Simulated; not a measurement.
**LaPb3 (AuCu3-type structure)**

The computed numbers are results of PBE with spin–orbit coupling (two-component spinors) in a plane-wave PAW code at 420 eV, Γ-centred 8×8×8 mesh, 0.05 eV Gaussian smearing; PAW files: the program's generated set soft_2.

```yaml
crystal:
  lattice:
    - [4.97679, 0.00000, 0.00000]
    - [0.00000, 4.97679, 0.00000]
    - [0.00000, 0.00000, 4.97679]
  atoms:
    - { symbol: La, position: [0.00000, 0.00000, 0.00000] }
    - { symbol: Pb, position: [0.00000, 0.50000, 0.50000] }
    - { symbol: Pb, position: [0.50000, 0.50000, 0.00000] }
    - { symbol: Pb, position: [0.50000, 0.00000, 0.50000] }
```

The start was a prototype's sites filled with these elements; the Crystallography Open Database holds the compound in this structure.

Question: Which orbitals carry the states at the Fermi level, and how many states are there?

Answer: Within 0.1 eV of it: Pb 6p 59 %, La 5d 22 %, Pb 6s 9 % (shares among the projected shells). The Fermi level sits on a steep edge: the density of states is 5.5, 4.1 and 1.4 states/eV per cell at −0.1, 0 and +0.1 eV.

Density of states (tetrahedra, averaged over 0.4 eV; states/eV per cell of 4 atoms; energy in eV from the Fermi level; projections on Löwdin-orthogonalised atomic orbitals, summed over sites):

```csv
E,total,Pb 6p,La 5d,La 4f j=7/2,La 4f j=5/2,Pb 6s
-7.65,2.6,0.3,0.2,0.0,0.0,2.0
-7.25,1.9,0.2,0.2,0.0,0.0,1.5
-6.85,1.6,0.1,0.1,0.0,0.0,1.3
-6.45,0.7,0.0,0.0,0.0,0.0,0.7
-6.05,0.0,0.0,0.0,0.0,0.0,0.0
-5.65,0.0,0.0,0.0,0.0,0.0,0.0
-5.25,0.0,0.0,0.0,0.0,0.0,0.0
-4.85,0.0,0.0,0.0,0.0,0.0,0.0
-4.45,0.0,0.0,0.0,0.0,0.0,0.0
-4.05,0.0,0.0,0.0,0.0,0.0,0.0
-3.65,0.2,0.2,0.0,0.0,0.0,0.0
-3.25,1.8,1.3,0.2,0.0,0.0,0.1
-2.85,2.2,1.7,0.3,0.0,0.0,0.1
-2.45,2.6,1.9,0.4,0.0,0.0,0.1
-2.05,3.6,2.7,0.6,0.0,0.0,0.2
-1.65,2.2,1.5,0.5,0.0,0.0,0.1
-1.25,3.5,2.1,1.1,0.0,0.0,0.1
-0.85,2.8,1.6,0.8,0.0,0.0,0.2
-0.45,1.2,0.7,0.3,0.0,0.0,0.1
-0.05,3.4,2.0,0.7,0.1,0.1,0.3
0.35,1.0,0.5,0.3,0.1,0.1,0.1
0.75,4.0,1.7,0.9,0.3,0.8,0.2
1.15,4.6,1.2,0.6,0.5,2.1,0.1
1.55,19.4,0.8,1.2,7.0,10.0,0.2
1.95,15.3,1.0,2.4,10.2,1.1,0.3
2.35,5.9,1.2,3.0,0.9,0.3,0.2
2.75,4.8,1.2,2.6,0.2,0.1,0.3
3.15,3.0,1.1,1.2,0.1,0.0,0.2
3.55,4.0,1.9,1.2,0.1,0.1,0.2
3.95,2.6,1.5,0.5,0.1,0.0,0.1
4.35,3.4,1.9,0.7,0.0,0.0,0.1
4.75,3.9,2.2,0.8,0.0,0.0,0.1
5.15,2.7,1.6,0.5,0.0,0.0,0.0
5.55,2.8,1.6,0.6,0.0,0.0,0.0
5.95,1.7,0.9,0.4,0.0,0.0,0.0
```

The calculation's cell holds 53 valence electrons, an odd number. Without magnetic order each Kramers pair of bands takes two, so one stays part-filled and the crystal must be a metal. (Only strong correlation, outside this picture, could make a Mott insulator of it.) The relaxed cell is 4 % larger in volume than the cell of this structure in the Crystallography Open Database (29.52 Å³/atom, 1968).

The run behind this (4 atoms in its input, 2 SCF iterations) took 2.5 min (wall time) on 4 threads of Arm Neoverse V2, with a peak memory of 1.8 GiB. Launch command: `dft run input.yaml --threads 4 --pin off --max-ram 7168MiB --backend cpu --events-out ev --progress --plain --runs-dir out`. The host was shared with other jobs. The program was a development build.
